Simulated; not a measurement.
A field-response calculation (clamped ions) of ScAlN2 as one 8-atom ordering (P3m1) on the wurtzite lattice with the program, at the level r2SCAN. The cell was relaxed beforehand with r2SCAN.

Input (YAML):
```yaml
crystal:
  lattice:
    - [3.3038165594, 0.0, 0.0]
    - [-1.6519082797, 2.8611890699, 0.0]
    - [0.0, 0.0, 10.4416440093]
  atoms:
    - { symbol: Al, position: [0.3333333333, 0.6666666667, 0.0113015849] }
    - { symbol: Sc, position: [0.3333333333, 0.6666666667, 0.4832142953] }
    - { symbol: Al, position: [0.6666666667, 0.3333333333, 0.2392280915] }
    - { symbol: Sc, position: [0.6666666667, 0.3333333333, 0.7556622015] }
    - { symbol: "N", position: [0.3333333333, 0.6666666667, 0.1925396466] }
    - { symbol: "N", position: [0.3333333333, 0.6666666667, 0.6872180832] }
    - { symbol: "N", position: [0.6666666667, 0.3333333333, 0.4190571718] }
    - { symbol: "N", position: [0.6666666667, 0.3333333333, 0.9617789251] }
kpoints:
  mp_grid: { grid: [9, 9, 2] }
hamiltonian:
  xc: r2scan
scf:
  occupations: { method: fixed }
dielectric: {}
```

Command: `dft run input.yaml --threads 4 --pin off --max-ram 6451MiB --backend cpu --events-out ev --progress --plain --runs-dir out`.

Problem. What wall time did it need on 4 threads of Arm Neoverse V2, with other jobs on the host, load about 0.5 per core, and how much host memory at the peak?

Solution. About 2.1 min, with a peak of 1.7 GiB.

What the program printed (shortened):
```
Functional definition: r2SCAN
Crystal: 8 atoms, lattice volume = 98.703 Å³
Basis set: ecut = 500 eV, 2475 PW (Γ)
Bands: 32, of which v1, the nominal top of the filled ones, is band 24 counted from 1 (23 counted from 0)
Symmetry: 6 space group operations
k-points: 50 of 162 (irreducible under 2 space group operations, time reversal used)
SCF converged after 11 iterations
Free energy (F): -6914.613220 eV
Fermi energy:    7.584960 eV
--- Dielectric response (ions clamped): 3 representative field directions + reference, inside a basis on a mesh of 200 k-points ---
  ε∞ (high-frequency dielectric tensor):
        5.356841     0.000000     0.000000
        0.000000     5.356841     0.000000
        0.000000     0.000000     5.280754
  Born effective charges Z* (e; rows j = field, columns β = displacement):
    site 0:
         2.58418    0.00000    0.00000
         0.00000    2.58418    0.00000
         0.00000    0.00000    2.64656
    site 1:
         3.26126    0.00000    0.00000
         0.00000    3.26126    0.00000
         0.00000    0.00000    3.14058
    site 2:
         2.57773    0.00000    0.00000
         0.00000    2.57773    0.00000
         0.00000    0.00000    3.30629
    site 3:
         3.18382    0.00000    0.00000
         0.00000    3.18382    0.00000
         0.00000    0.00000    2.61207
    site 4:
        -2.54157    0.00000    0.00000
         0.00000   -2.54157    0.00000
         0.00000    0.00000   -3.08437
    site 5:
        -3.23309    0.00000    0.00000
         0.00000   -3.23309    0.00000
         0.00000    0.00000   -2.76201
    site 6:
        -3.24529    0.00000    0.00000
         0.00000   -3.24529    0.00000
         0.00000    0.00000   -2.77821
    site 7:
        -2.58705    0.00000    0.00000
         0.00000   -2.58705    0.00000
         0.00000    0.00000   -3.08093
  ε∞ is read to err by 2.6e-2, Z* by 1.8e-2 e
```

ε∞: 5.36 along x and y, 5.28 along z. Born charges, averaged over directions: Al +2.60 to +2.82, Sc +2.99 to +3.22, N -3.09 to -2.72 e.

The structure was generated, not taken from experiment, and needn't be the ground state; spin polarisation is off.
